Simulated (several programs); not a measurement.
## Many methods on one cell: CaS (rocksalt)

Measured values to be reproduced:
- volume: 23.09 Å³ an atom (from the lattice constants; cubic cell edge; a printed reference work on rock salt and fluorite crystal structures)

Rocksalt CaS, relaxed with r2SCAN in the unnamed code, was computed with several methods. Space group Fm-3m (No. 225), cubic; a = 5.696 Å in the conventional setting, 23.10 Å³ an atom. Around Ca lie 6 S at 2.85 Å; around S lie 6 Ca at 2.85 Å. No spin polarisation and no zero-point or thermal motion.

```yaml
crystal:
  lattice:
    - [0.00000, 2.84795, 2.84795]
    - [2.84795, 0.00000, 2.84795]
    - [2.84795, 2.84795, 0.00000]
  atoms:
    - { symbol: Ca, position: [0.00000, 0.00000, 0.00000] }
    - { symbol: S, position: [0.50000, 0.50000, 0.50000] }
```

Gaps and times are for a single point on this cell; volume and bulk modulus come from each method's own relaxation or energy curve at fixed shape. Times are rough, from shared hosts (Arm Neoverse V1; NVIDIA H100 80GB HBM3). A dagger marks a closed or tiny gap in a crystal that DFT finds insulating: a failure of the method or a wrong SCF state. PM6 (MOPAC), PM7 (MOPAC), GFN1-xTB (tblite), GFN2-xTB (tblite) treat a cluster of cells at its zone centre, which samples few k points: where these miss a band edge, the gap comes out too large for that reason alone. Gaps from k meshes are read at a limited set of points (mesh, symmetry points, PBE's band edges), so each method's own least gap may be somewhat smaller. xTB and the PM methods were fitted mostly to molecules, and can miss a solid's gap by electronvolts. Minimal bases can be far off for gaps. Times of the plane-wave ladder aren't listed, since it ran on unlike processors and cards. GLLB-SC's gap includes the derivative discontinuity. G0W0 is at finite bands, cutoff and mesh. d marks a direct gap, i an indirect one (no mark: not told apart), a dash a value that wasn't computed or didn't pass its checks.

| method | kind | gap (eV) | own volume (Å³/atom) | bulk modulus (GPa) | atoms computed | processor time |
| --- | --- | --- | --- | --- | --- | --- |
| light PBE (260 eV and a coarse mesh) | light plane-wave | 2.38 i | – | – | 2 | 0.61 s |
| PBE | semilocal | 2.36 i | 23.31 | 57 | 2 | – |
| r2SCAN | semilocal | 2.80 i | 23.10 | 61 | 2 | – |
| PM7 (MOPAC) | semi-empirical | 1.91 | – | – | cluster | – |
| GFN1-xTB (tblite) | tight binding | 0.00† | – | – | cluster | – |
| PBE/SZV (CP2K) | small basis | 1.26 d | – | – | 2 | – |
| GFN2-xTB (tblite) | tight binding | 0.66† | 24.24 | 27 | cluster | – |
| PM6 (MOPAC) | semi-empirical | 6.04 | – | – | cluster | – |
| GLLB-SC (GPAW) | model potential | 4.70 | – | – | 2 | – |
| PBE/DZVP (CP2K) | small basis | 2.42 i | 23.60 | 57 | 2 | – |
| PBE/single zeta (GPAW) | small basis | 2.85 i | – | – | 2 | – |
| G0W0@r2SCAN (180 eV screening cutoff) | many-body | 4.43 | – | – | 2 | – |
| G0W0@PBE (260 eV screening cutoff) | many-body | 4.22 | – | – | 2 | – |

Against r2SCAN (2.80 eV) and with closed or daggered gaps left aside, the nearest gap at the points sampled is that of PBE/single zeta (GPAW) (+0.05 eV) and the farthest that of PM6 (MOPAC) (+3.24 eV). r2SCAN is only a yardstick of convenience: semilocal gaps usually lie below measured ones, which GLLB-SC and hybrids aim to mend.

Volumes against r2SCAN's: PBE +0.9 %, GFN2-xTB (tblite) +4.9 %, PBE/DZVP (CP2K) +2.2 %.

Comparison with experiment:
- Volume, measured 23.09 Å³ an atom: PBE +1.0 %, r2SCAN +0.1 %, GFN2-xTB (tblite) +5.0 %, PBE/DZVP (CP2K) +2.2 %.
The calculations are for a static lattice; samples hold vibrations, temperature and, in optical gaps, excitons. A measured value is shown where most reports agree with it, and only for the quantities listed.
